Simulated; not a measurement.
A set of 12 reactions (substitution), with CCSD(T)/CBS values in kJ/mol:

| reaction | ΔE |
| --- | --- |
| `C[CH2][Sn][NH2]` + `C1NCS1` → `CN1CSC1` + `[CH3][Sn][NH2]` | -1.7 |
| `CC[N]([GeH3])[SiH2]Cl` + `O=CO` → `CCOC=O` + `Cl[SiH2][NH][GeH3]` | 0.9 |
| `[NH2][GeH2][CH]=O` + CH₃NH₂ → `CNC=O` + `[NH2][GeH3]` | -79.1 |
| `BCSC[SiH3]` + `O=CO` → `O=COC[SiH3]` + `BCS` | 57.3 |
| `N=[C](O)[GeH2][OH]` + NH₃ → `N=C(N)O` + `[OH][GeH3]` | 7.4 |
| `N#C[CH2][AlH2]` + `OC(F)[SiH3]` → `N#COC(F)[SiH3]` + `[CH3][AlH2]` | 97.4 |
| `CCCCC#N` + `[SeH][InH2]` → `C[Se][InH2]` + `CCCC#N` | 13.6 |
| `NBOCF` + `CCO` → `CCOCF` + `NBO` | -19.5 |
| `SC[TeH]` + `F[SiH]1CN1` → `F[SiH]1CN1CS` + H₂Te | 12.5 |
| `NBCF` + H₂Te → `FC[TeH]` + `BN` | 44.0 |
| `O=C/C=[CH]/[AlH2]` + `OB(O)S` → `O=COB(O)S` + `C=[CH][AlH2]` | -18.4 |
| `C/C(Cl)=C/CO` + H–F → `C/C(Cl)=C/F` + CH₃OH | 72.0 |

Program: an electronic-structure code. Geometries: PBE0-D4/def2-TZVP. ΔE: electronic, gas phase. CBS: MP2 limit from def2 TZ/QZ plus the TZ coupled-cluster correction, frozen cores. This one scheme is used for every species. Double bonds are as drawn, so ΔE can hold a change between cis and trans. DFT in def2-TZVPP. B3LYP here is the variant with VWN-RPA as its local correlation; programs differ in this. Elements past krypton have def2 core potentials. For Ge, In, Se, Sn, Te outer-core shells are correlated without core-valence functions, which leaves a few kJ/mol of doubt a bond. Scalar relativity is left out up to krypton. Each species was taken in one conformer, which may not be the lowest.

**Question.** Give the mean, mean absolute and largest difference (level minus CCSD(T)/CBS, kJ/mol) for: PBE-D4, ωB97X-V, PBE, r2SCAN, B3LYP, HF/def2-TZVPP, CCSD/def2-TZVPP, CCSD(T)/def2-TZVPP, HF/def2-QZVPP, MP2/def2-QZVPP, SCS-MP2/def2-QZVPP, HF/CBS(def2), MP2/CBS(def2), CCSD/CBS(def2). (Best estimate.)

**Answer.** The calculation gave: 
| level | mean | mean absolute | largest |
| --- | --- | --- | --- |
| PBE-D4 | -5.4 | 5.8 | -14.6 |
| ωB97X-V | -5.7 | 7.4 | -16.9 |
| PBE | -6.7 | 6.9 | -20.5 |
| r2SCAN | -7.2 | 7.9 | -18.0 |
| B3LYP | -7.8 | 8.6 | -25.7 |
| HF/def2-TZVPP | -8.7 | 12.1 | -28.3 |
| CCSD/def2-TZVPP | -1.9 | 3.7 | -8.4 |
| CCSD(T)/def2-TZVPP | -1.8 | 2.7 | -8.3 |
| HF/def2-QZVPP | -8.9 | 12.1 | -28.8 |
| MP2/def2-QZVPP | 1.2 | 3.5 | 9.1 |
| SCS-MP2/def2-QZVPP | -0.5 | 1.3 | -2.6 |
| HF/CBS(def2) | -8.9 | 12.1 | -28.9 |
| MP2/CBS(def2) | 2.0 | 4.5 | 11.1 |
| CCSD/CBS(def2) | -0.1 | 1.6 | -3.8 |

The largest T1 diagnostic in the set is 0.016, for `O=CO` (customary mark 0.02).

CCSD(T)/CBS is a level of theory with its own doubt, and the functionals carry their triple-zeta basis error, so these figures describe this set and don't rank the functionals.

Wall times of runs on species here (2 to 16 atoms): PBE-D4/def2-TZVPP single point (46 runs), 0.2 to 10 s each on 2 to 4 threads, plus one NVIDIA H100 GPU for 4 of the runs; wB97X-V/def2-TZVPP single point (46 runs), 0.4 to 29 s each on 2 to 4 threads, plus one NVIDIA H100 GPU for 4 of the runs; PBE0-D4/def2-TZVP relaxation (46 runs), 0.76 s to 6.5 min each on 2 to 4 threads, plus one NVIDIA H100 GPU for 5 of the runs; PBE0-D4/def2-TZVP vibrational analysis (35 runs), 1.2 s to 7.5 min each on 2 to 4 threads, plus one NVIDIA H100 GPU for 2 of the runs. They ran on various AMD EPYC, Arm Neoverse and Intel Xeon processors (where recorded). Some hosts and some GPUs were shared with other jobs. The program was a development build.
